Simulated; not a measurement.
**Structure search: one Nb2O5 candidate**

These are results of DFT PBE, scalar-relativistic, plane waves, PAW, not measurements. Cutoff 420 eV, Gaussian smearing, Γ-centred meshes. Cell and atoms relax first on a coarse mesh and then on a converged one. In between, the cell is made exact in the group found at 0.06 Å. The steps can't lower the symmetry of their start. No spin polarisation.

The guess for Nb2O5 was made by a generator: 5-connected net, bridging atoms on its edges (I4/mmm, No. 139). The dimensions are guesses.

```cif
data_structure
_symmetry_space_group_name_H-M 'I4/mmm'
_symmetry_Int_Tables_number 139
_cell_length_a 6.1055
_cell_length_b 6.1055
_cell_length_c 9.6148
_cell_angle_alpha 90.000
_cell_angle_beta 90.000
_cell_angle_gamma 90.000
_cell_volume 358.42
loop_
_atom_site_label
_atom_site_type_symbol
_atom_site_symmetry_multiplicity
_atom_site_Wyckoff_symbol
_atom_site_fract_x
_atom_site_fract_y
_atom_site_fract_z
_atom_site_occupancy
Nb1 Nb 4 e 0.50000 0.50000 0.28650 1
O1 O 8 f 0.25000 0.25000 0.25000 1
O2 O 2 a 0.00000 0.00000 0.00000 1
```

The zero of energy is the elements' standard structures at the same level (O₂ as a molecule); no fitted shifts are applied.

**Question.** Which structure results?

**Answer.** The symmetry stays I4/mmm (No. 139). The volume per atom shrinks by 25.2 %, from 25.6 to 19.2 Å³. The shortest distance goes from 2.05 Å (Nb–O) to 1.90 Å (Nb–O). The ratio c/a of the conventional cell changes by a factor of 1.16. The energy falls by about 0.81 eV/atom (the start's value is from the coarse mesh). Conventional cell: a = 5.270 Å, c = 9.655 Å. Around Nb lie 5 O at 1.90–1.93 Å; O on a site of symmetry 2/m is surrounded by 2 Nb at 1.93 Å; around O on a site of symmetry 4/mmm lie 2 Nb at 1.90 Å.

Space group I4/mmm (No. 139). a = 5.270 Å, b = 5.270 Å, c = 9.655 Å, α = 90.00°, β = 90.00°, γ = 90.00°
```
atom  site  symmetry       x       y       z
  Nb    4e       4mm  0.5000  0.5000  0.3034
   O    8f     ..2/m  0.2500  0.2500  0.2500
   O    2a     4/mmm  0.0000  0.0000  0.0000
```

**Question.** How does it come out in energy, and is it a metal?

**Answer.**

| Property | Result |
| --- | --- |
| Energy over the elements | −2.556 eV/atom |
| Gap on the 8×8×8 mesh of the 7-atom cell | 1.05 eV |

Whether it is stable depends on the other phases of the system, which aren't compared here.

The last run used Gaussian smearing of 0.02 eV. Kohn–Sham gaps at this level usually fall short of measured ones. A later test with randomly moved atoms led to a structure 71 meV/atom lower, so this end is a saddle point or a shallow minimum. In all, the 4 runs took 100 s on 1 thread of Arm Neoverse V1, on a shared host.
